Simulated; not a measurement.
Cs2AgInCl6 in the elpasolite structure was relaxed with 4 functionals, cell and atoms free, the symmetry of the start kept (meshes: PBE 4×4×4, r2SCAN 4×4×4, PBEsol 4×4×4, LDA 4×4×4). Values at 0 K without nuclear motion; spin polarisation is off, and the phase may be a hypothetical one.

The r2SCAN result:
Space group Fm-3m (No. 225). a = 10.518 Å, b = 10.518 Å, c = 10.518 Å, α = 90.00°, β = 90.00°, γ = 90.00°
```json
{"atom": "Cs", "site": "8c", "symmetry": "-43m", "x": "0.2500", "y": "0.7500", "z": "0.7500"}
{"atom": "Ag", "site": "4a", "symmetry": "m-3m", "x": "0.0000", "y": "0.0000", "z": "0.0000"}
{"atom": "In", "site": "4b", "symmetry": "m-3m", "x": "0.5000", "y": "0.0000", "z": "0.0000"}
{"atom": "Cl", "site": "24e", "symmetry": "4m.m", "x": "0.7413", "y": "0.0000", "z": "0.0000"}
```

It is cubic, Fm-3m (No. 225); conventional cell a = 10.518 Å, 29.09 Å³ an atom. Around Cs lie 12 Cl at 3.72 Å; around Ag lie 6 Cl at 2.72 Å; around In lie 6 Cl at 2.54 Å; around Cl lie 1 In at 2.54 Å and 1 Ag at 2.72 Å and 4 Cs at 3.72 Å.

**Question.** Order the functionals by the relaxed volume, smallest first.
A. PBE
B. r2SCAN
C. LDA
D. PBEsol

**Answer.** C (26.48 Å³/atom), D (27.99 Å³/atom), B (29.09 Å³/atom), A (30.31 Å³/atom).

**Question.** How does the cell change with PBEsol?

**Answer.** a = 10.384 Å; the volume differs by -3.8 % from r2SCAN's. Around Cs lie 12 Cl at 3.67 Å; around Ag lie 6 Cl at 2.66 Å; around In lie 6 Cl at 2.53 Å (further sites aren't listed).

**Question.** What lattice does LDA give?

**Answer.** a = 10.193 Å; the volume differs by -9.0 % from r2SCAN's. Cs is surrounded by 12 Cl at 3.60 Å; Ag is surrounded by 6 Cl at 2.59 Å; In is surrounded by 6 Cl at 2.50 Å (further sites aren't listed).

**Question.** Held at the r2SCAN cell, what mean stress do LDA and PBE find, and does its sign point to their own minimum?

**Answer.** Yes. LDA -2.80 GPa, and its relaxed volume is -9.0 % from r2SCAN's; PBE +1.30 GPa, and its relaxed volume is +4.2 % from r2SCAN's. Compression counts positive, so a positive stress asks for a larger cell.

Wall-clock times with 10 atoms in the input: LDA single point, 4.1 s; PBE band structure, 8.4 s; PBEsol relaxation, 13 s; LDA relaxation, 19 s; PBE relaxation, 19 s; r2SCAN relaxation, 28 s. They ran on 4 threads of Intel Xeon Platinum 8488C (Sapphire Rapids). Launch command: `dft run input.yaml --threads 4 --pin off --max-ram 7372MiB --backend cpu --events-out ev --progress --plain --runs-dir out`. This isn't a like-for-like benchmark. The hosts were shared, and the program was a development build.
